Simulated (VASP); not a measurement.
Write the native input for VASP 6.6.1 that does the following.

```
Task                   : single point
Functional             : RPBE
Potentials or basis    : VASP PAW PBE potentials, release 64 (C, H)
Cutoff                 : 400 eV
k mesh                 : 1 × 1 × 1
Occupations            : gaussian, width 0.01 eV
Spin                   : no spin polarisation
Further INCAR settings : ALGO = Normal; EDIFF = 1e-06; NBANDS = 13; ISYM = 0
```

The structure of C2H2 lies in POSCAR:

```
HC                                      
1.0
   12.7048579379      0.0000000000      0.0000000000
    0.0000000000     13.2048579379      0.0000000000
    0.0000000000      0.0000000000     13.7048579379
  C               H             
     2     2
Selective dynamics
Direct
     0.4685424883000024    0.5212602786999980    0.4723769897000025   F   F   F
     0.5321625042298915    0.4859154330824683    0.5282569320249967   T   T   T
     0.4121176394710050    0.5526066977251736    0.4228101931032870   T   T   T
     0.5885911000956598    0.4545734716297184    0.5778046579955707   T   T   T
```

These files were run (other wordings do the same):

INCAR

```
ALGO = Normal
EDIFF = 1E-6
ENCUT = 400
GGA = RP
ISIF = 2
ISMEAR = 0
ISYM = 0
LASPH = T
LCHARG = F
LREAL = F
LWAVE = F
NBANDS = 13
NELM = 80
PREC = Accurate
SIGMA = 0.01
```

KPOINTS

```
k-points
0
Gamma
  1 1 1
```

Potentials or basis: VASP PAW PBE potentials, release 64 (C, H).

Launch:

```bash
$ cat potpaw_PBE.64/C/POTCAR potpaw_PBE.64/H/POTCAR > POTCAR
$ mpirun -np 4 vasp_gam > vasp.out
```

It gave:

```yaml
Largest_force: 0.371 eV/Å
Gap_between_the_frontier_levels: 6.72 eV
```

Caveat: the standard files for N, O and F lose accuracy on very short bonds; the PAW data sets were made with another functional, which shifts forces and pressure a little.

Run time: 38 s on 4 MPI ranks on AMD EPYC 7R13 Processor (Zen 3), with other jobs on the host, peak memory 0.41 GiB a rank.
